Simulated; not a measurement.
MgTi2:

```
Mg Ti
1.0
     4.74624    0.00000    0.00000
    -2.37312    4.11037    0.00000
     0.00000    0.00000    2.81445
Mg Ti
1 2
Direct
  0.00000 0.00000 0.00000
  0.33333 0.66667 0.50000
  0.66667 0.33333 0.50000
```

The cell was built by a generator and needn't be a form met in nature.

Below is the output of the program for this cell. Logs are shortened: lines on timing, memory, paths and dates and some standing lists are left out, and cuts for length are marked.

```text
Warning: the atoms were moved onto the symmetric positions of the space group found under crystal.symmetry.tolerance 1.0e-5 (fractional; no operation is sought that the atoms, as they stand in a round, miss by more than twice it, and no atom is moved by as much as it), and the run uses the moved positions. Before a round's move an operation carried an atom to 4.75e-5 Å from where it should land, the largest such distance. Atom 1 (counting from 0) moved farthest, by 2.74e-5 Å; the longest move in fractions of the cell, of whichever atom, is 0.47 of the tolerance, in 1 round. To run the atoms as typed, lower crystal.symmetry.tolerance until the operations that they miss are no longer found, or set crystal.symmetry.detect: false (a key that needs symmetry detection or time reversal refuses this as the deck is read). The positions used, in the order of the run's atom list: position: [0.0, 0.0, 0.0]; position: [0.3333333333333333, 0.6666666666666666, 0.5]; position: [0.6666666666666666, 0.3333333333333333, 0.5]; The lattice was moved too: crystal.lattice keeps the space group found at crystal.symmetry.tolerance 1.0e-5 only nearly: the operation that it misses by the most changes a squared length by the fraction 2.35e-6. The run uses the lattice that is a stretch of the typed one, with no rotation, onto the one that keeps every operation to a double's rounding (on a very oblique basis the stretch itself rounds by more); the deck's lattice vector that moved farthest moved by 3.23e-6 Å. To run the lattice as typed, set crystal.symmetry.tolerance under 2.35e-6, the least fraction by which an operation that the lattice misses changes a squared length (the same key also sets how far an atom may lie from its image, so lowering it can lose operations that the atoms keep only within it), or set crystal.symmetry.detect: false, as for the atoms. crystal.lattice made exact, in Å and degrees: [[4.746243225970058, 0.0, 0.0], [-2.373121612985029, 4.110367206229877, 0.0], [0.0, 0.0, 2.81445]]. Pasted over the deck's crystal.lattice, beside positions in fractional coordinates, it runs the same cell (given as lengths and angles, that cell in the form's own orientation, a rigid turn of the misfit's size from the one run here, for which a checkpoint.post_process_only pass over this run's state can be refused: where this run relaxes nothing, give such a pass this deck's own crystal.lattice, as typed; behind a relaxation, as crystal.lattice, the state's own cell, identity.cell in its checkpoint.json), and a matrix so pasted ends this notice, except on a very skew basis of the lattice, where the rounding of the pasted numbers themselves can read as a misfit: the cell is then moved again, and that move is told again. The lattice as run is in this notice's lattice.as_run_ang field (Run.prep()["deck_notices"] in Python, the deck_notice line of an events file, deck_notices of dft run --dry-run=json, or deck_notices in record.json in the deck's checkpoint.write directory).
Warning: RAYON_NUM_THREADS=2 ignored (pool sized by the plan → 2); use --threads N
Engine: dft, aarch64-unknown-linux-gnu
Pseudopotentials: kind: paw
Pseudopotential: Mg, paw, valence charge 10, recommended cutoff 420 eV (normal), Mg.paw
Pseudopotential: Ti, paw, valence charge 12, recommended cutoff 420 eV (normal), Ti.paw
Functional definition: SPW92
  exchange = slater_x
  correlation = pw_c
Crystal: 3 atoms, lattice volume = 54.907 Å³
[... 110 lines left out ...]
--- Stress (GPa, compression-positive) ---
       -0.047858      -0.000000      -0.000000
       -0.000000      -0.047858      -0.000000
       -0.000000      -0.000000      -0.013632
  P = ⅓ Tr σ = -0.0364 GPa (-0.364 kbar)
--- Band table (eV; the first three rows and the last of 40) ---
  k-point 0: bands = ["-62.4163", "-44.5957", "-44.4237", "-29.8350", "-29.8299", "-29.8299", "-21.3761", "-21.3761", "-20.8551", "-20.8551", "-20.8268", "-20.7161", "4.8147", "10.1590", "10.1916", "10.1916", "11.1838", "11.5775", "11.5775", "13.5627", "13.5627"]
  k-point 1: bands = ["-62.4153", "-44.5858", "-44.4145", "-29.8455", "-29.8288", "-29.8288", "-21.3665", "-21.3665", "-20.9031", "-20.8481", "-20.8481", "-20.7848", "5.0870", "10.3074", "10.3074", "10.3812", "11.4738", "11.4738", "11.5912", "13.1316", "13.1316"]
  k-point 2: bands = ["-62.4128", "-44.5608", "-44.3913", "-29.8722", "-29.8258", "-29.8258", "-21.3419", "-21.3419", "-21.0935", "-20.9566", "-20.8304", "-20.8304", "5.8635", "10.6367", "10.6367", "10.8762", "11.0586", "11.0586", "12.7024", "12.7024", "12.7255"]
  k-point 39: bands = ["-62.4080", "-44.4461", "-44.4153", "-29.9225", "-29.8206", "-29.8204", "-21.3708", "-21.3592", "-21.3397", "-21.1031", "-20.9926", "-20.7304", "8.7248", "9.9356", "9.9943", "10.1784", "11.3299", "11.7602", "12.9814", "13.3365", "13.5013"]
--- Relaxed structure (4 steps of the walk, 4 accepted, 1 SCFs on fresh bases) ---
  F+E_penalty+E_count = -6801.48491175 eV   max|allowed force component| = 1.480e-16 eV/Å   (the final SCF, on the basis selected at the relaxed cell)
  cell:  # Å, volume = 50.7022 Å³
    - [4.618852336181493, 1.2826686708387125e-33, 4.810007515645172e-34]
    - [-2.3094261680907464, 4.000043459462275, 7.314703211043935e-34]
    - [2.8522612533496304e-34, 6.655276257815804e-34, 2.744274918018524]
  atoms:
    - { symbol: Mg, position: [-6.220977671088363e-34, -2.798309989160959e-35, -8.078549256363251e-36] }
    - { symbol: Ti, position: [0.33333333333333337, 0.6666666666666667, 0.5000000000000001] }
    - { symbol: Ti, position: [0.6666666666666666, 0.33333333333333337, 0.5000000000000001] }
```

What input gives this log?

Relaxation of cell and atoms with LDA, no spin polarisation. The files as run (others can give the same):

input.yaml
```yaml
crystal:
  lattice:
    - [4.74624, 0.0, 0.0]
    - [-2.37312, 4.11037, 0.0]
    - [0.0, 0.0, 2.81445]
  atoms:
    - { symbol: Mg, position: [0.0, 0.0, 0.0] }
    - { symbol: Ti, position: [0.33333, 0.66667, 0.5] }
    - { symbol: Ti, position: [0.66667, 0.33333, 0.5] }
hamiltonian:
  xc: lda
  pseudopotentials: { kind: paw }
kpoints:
  mp_grid: { grid: [7, 7, 9] }
scf:
  occupations: { method: fermi_dirac, width: 0.05 }
output:
  forces: true
  stress: true
  eigenvalues: true
relax:
  f_tol: 0.01
  max_steps: 40
  cell: { stress_tol: 0.05 }
```

Potentials or basis: built-in PAW.
The run is started by
```sh
$ dft run input.yaml --threads 2 --pin off --max-ram 5632MiB --backend cpu --events-out ev --progress --plain --runs-dir out
```

Caveat: the plane-wave basis is chosen anew once the cell has moved, so the energies of steps on either side of that aren't comparable; the PAW data sets come from PBE, with cores solved anew for the run's functional, which leaves a small shift of forces and pressure.

The LDA cell relaxation behind this (3 atoms in its input) needed 7.8 s of wall time on 2 threads of Arm Neoverse V2, with a peak memory of 0.34 GiB. The host was shared with other jobs. The program was a development build.
